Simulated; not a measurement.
**Kick test of a cell of RbCaH3**

The cell was relaxed from a distorted copy of a database structure.

Method: DFT PBE, scalar-relativistic, plane waves, PAW. Settings: cutoff 420 eV, Γ-centred mesh 4×4×6 on the computed 10-atom cell, Gaussian smearing of 0.02 eV; no spin polarisation.

The cell below (10 atoms, space group Pm-3m (No. 221)) is relaxed within its symmetry.

```
CELL_PARAMETERS angstrom
6.42138 0.00000 0.00000
0.00000 6.42138 0.00000
0.00000 0.00000 4.53883
ATOMIC_POSITIONS crystal
Rb 0.00000 0.50000 0.00000
Rb 0.50000 0.00000 0.00000
Ca 0.50000 0.50000 0.50000
Ca 0.00000 0.00000 0.50000
H 0.25025 0.75025 0.50000
H 0.74975 0.24975 0.50000
H 0.24975 0.25025 0.50000
H 0.75025 0.74975 0.50000
H 0.50000 0.50000 0.00000
H 0.00000 0.00000 0.00000
```

For the test it was strained at random (σ = 1.5 % a component), the atoms were moved at random (σ = 0.05 Å), and all was relaxed again on a coarse 4×2×2 mesh (in the run’s order of axes) with 0.10 eV smearing, with no symmetry imposed.

Question: What happens?

Answer: It returns, within 1 meV/atom of the unmoved cell on that mesh and with the same symmetry when read at 0.1 Å (P1 at 0.01 Å, so small strains and shifts remain). No instability shows in this cell; modes of other wave vectors, which need another repeat, aren't tested.

Wall-clock times with 10 atoms in the input, where recorded: PBE single point, 4.3 s; PBE cell relaxation (2 runs), 29 to 65 s each. They ran on one thread of Intel Xeon Platinum 8259CL (Skylake/Cascade Lake). Each time covers all that its run computed. The hosts were shared, and the program was a development build.
